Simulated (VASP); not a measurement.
Cr3B4, 7 atoms in the cell. The structure is tetragonal, space group P4/mmm (No. 123). The conventional cell has a = 3.920 Å, b = 3.920 Å, c = 4.834 Å, α = 90.00°, β = 90.00°, γ = 90.00°. Around Cr (site symmetry 4/mmm) lie 4 Cr at 1.96 Å. Around Cr (site symmetry mmm) lie 2 B at 1.60 Å. B (site symmetry 2mm) has 1 Cr at 1.60 Å and 1 B at 1.63 Å as nearest neighbours. The cell was built by a generator and needn't be a form met in nature.

| Item | Value |
| --- | --- |
| Program | VASP 6.6.1 |
| Task | relaxation of cell and atoms |
| Functional | PBE |
| Potentials or basis | VASP PAW PBE potentials, release 64 (Cr_pv, B) |
| Cutoff | 520 eV |
| k mesh | 5 × 5 × 4 |
| Occupations | gaussian, width 0.15 eV |
| Spin | collinear spin, ferromagnetic start |
| Starting moments | [3.0, 3.0, 3.0, 0.0, 0.0, 0.0, 0.0] μB |
| Further INCAR settings | PREC = Normal; ALGO = Fast; EDIFF = 0.0001; IBRION = 2; EDIFFG = -0.08; NSW = 24; ISIF = 3 |

Potentials or basis: VASP PAW PBE potentials, release 64 (Cr_pv, B).

Command:

```console
$ cat potpaw_PBE.64/Cr_pv/POTCAR potpaw_PBE.64/B/POTCAR > POTCAR
$ mpirun -np 4 vasp_std > vasp.out
```

Hardware: 4 MPI ranks on Intel(R) Xeon(R) Platinum 8259CL CPU @ 2.50GHz (Skylake/Cascade Lake), with other jobs on the host.

Question: Estimate the wall time of this run.

Answer: Run time: 6.9 min on 4 MPI ranks on Intel(R) Xeon(R) Platinum 8259CL CPU @ 2.50GHz (Skylake/Cascade Lake), on a shared host, peak memory 0.2 GiB a rank. Counts: scf iterations 274, k points 18, ion steps 17.
